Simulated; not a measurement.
Level of theory: DFT PBE, scalar-relativistic, plane waves, PAW. Cutoff 420 eV, Γ-centred meshes of about 0.25 Å⁻¹ or finer for metals and 0.3 Å⁻¹ for insulators (2π included), Gaussian smearing. No spin polarisation.

All energies are static (0 K, no zero-point motion).

Two relaxed structures of ZrH4:

1.

```
CELL_PARAMETERS angstrom
-2.34540 2.34540 1.55859
2.34540 -2.34540 1.55859
2.34540 2.34540 -1.55859
ATOMIC_POSITIONS crystal
Zr 0.00000 0.00000 0.00000
H 0.22070 0.38635 0.60705
H 0.77930 0.61365 0.39295
H 0.38635 0.77930 0.16565
H 0.61365 0.22070 0.83435
```

2.

```
CELL_PARAMETERS angstrom
3.35840 0.00000 0.00000
-1.67920 2.90846 0.00000
0.00000 0.00000 4.11112
ATOMIC_POSITIONS crystal
Zr 0.00000 0.00000 0.50000
H 0.33333 0.66667 0.73053
H 0.33333 0.66667 0.26947
H 0.00000 0.00000 0.00000
H 0.66667 0.33333 0.50000
```

Task: Which would you expect to be lower, and how large is the difference?

Result: Cell 1 is lower, by 19 meV/atom. Cell 1 has Zr and H ordered on fcc sites, space group I4/m (No. 87), 6.9 Å³/atom and no gap on its mesh; cell 2 has space group P-6m2 (No. 187), 8.0 Å³/atom and no gap. Counting H atoms around Zr (those within 1.25 times the shortest such distance or 1.15 times the sum of covalent radii), cell 1 has Zr 12 and cell 2 has Zr 11. The denser one is the lower, and pressure would at first widen the difference. In cell 1, Zr is surrounded by 12 H at 2.09–2.10 Å, 4 H at 3.06 Å and 2 Zr at 3.12 Å; H has 4 H at 2.00–2.03 Å, 3 Zr at 2.09–2.10 Å and 5 H at 2.27–2.33 Å. In cell 2, around Zr lie 3 H at 1.94 Å and 8 H at 2.06–2.16 Å; H on a site of symmetry 3m has 1 H at 1.90 Å, 3 Zr at 2.16 Å and 7 H at 2.16–2.23 Å; around H on a site of symmetry -6m2 lie 2 Zr at 2.06 Å and 6 H at 2.23 Å; 1 more site not described. Both come from trial cells of a structure search, whose lowest cell (Cmcm, 7.4 Å³/atom) lies 67 meV/atom below the lower of the two.

The k mesh leaves some 4 meV/atom of noise in the energy of each metallic cell. The zero gap of I4/m may come from the functional, which often closes small gaps, or the cell may be a true semimetal. With hydrogen, zero-point motion can shift such differences by 10 meV/atom or more. Trial moments fell under 0.15 μB along the way in I4/m and P-6m2; another start might hold them. With atoms moved at random, cell 2 (by 49 meV/atom) fell into a lower structure and cell 1 came back. Some structure types and database cells were kept out of the candidates from the start, so a known form may be missing.

Wall-clock times, where recorded: PBE single point (2 runs, 5 atoms), 1.2 to 1.4 s each; PBE cell relaxation (3 runs, 5 to 10 atoms), 8.9 to 20 s each. They ran on one thread of AMD EPYC 9R45 (Zen 5). Launch command: `dft run input.yaml --threads 1 --pin off --max-ram 2560MiB --backend cpu --events-out ev --progress --plain --runs-dir out`. The times give a sense of scale, and aren't a controlled comparison. The hosts were shared with other jobs. The program was a development build.
